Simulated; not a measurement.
# AgI: the cost of one run

Computed with an electronic-structure code (DFT PBE+D3(BJ), scalar-relativistic, plane waves, PAW, unless a step's input says otherwise).

**1. Starting point**

Symmetry: P4/nmm, No. 129, tetragonal system. The conventional cell has a = 4.471 Å, b = 4.471 Å, c = 6.645 Å, α = 90.00°, β = 90.00°, γ = 90.00°. Ag (site symmetry -4m2) has 4 I at 2.91 Å and 4 Ag at 3.16 Å as nearest neighbours. I (site symmetry 4mm) has 4 Ag at 2.91 Å as nearest neighbours.

Structure file:

```
Ag I
1.0
     4.47139    0.00000    0.00000
     0.00000    4.47139    0.00000
     0.00000    0.00000    6.64540
Ag I
2 2
Direct
  0.00000 0.00000 0.00000
  0.50000 0.50000 0.00000
  0.00000 0.50000 0.72082
  0.50000 0.00000 0.27918
```

It goes back to an entry of the Materials Project, which need not be the stable form.

The cell is taken as given, not relaxed at this level.

**2. Zero of the scan**

input.yaml reads:

```yaml
crystal:
  lattice:
    - [4.47138773, 0.0, 0.0]
    - [0.0, 4.47138773, 0.0]
    - [0.0, 0.0, 6.6454011]
  atoms:
    - { symbol: Ag, position: [0.0, 0.0, 0.0] }
    - { symbol: Ag, position: [0.5, 0.5, 0.0] }
    - { symbol: I, position: [0.0, 0.5, 0.72081676] }
    - { symbol: I, position: [0.5, 0.0, 0.27918324] }
basis:
  ecutwfc: 420
kpoints:
  mp_grid: { grid: [6, 6, 4] }
hamiltonian:
  xc: pbe
  dispersion: d3bj
scf:
  occupations: { method: gaussian, width: 0.05 }
output:
  forces: true
  stress: true
  eigenvalues: true
```

**Question.** How long does this run take on 1 thread of an Arm CPU, shared host, and how much memory does it need?

About 7.3 s, with a peak of 0.43 GiB.
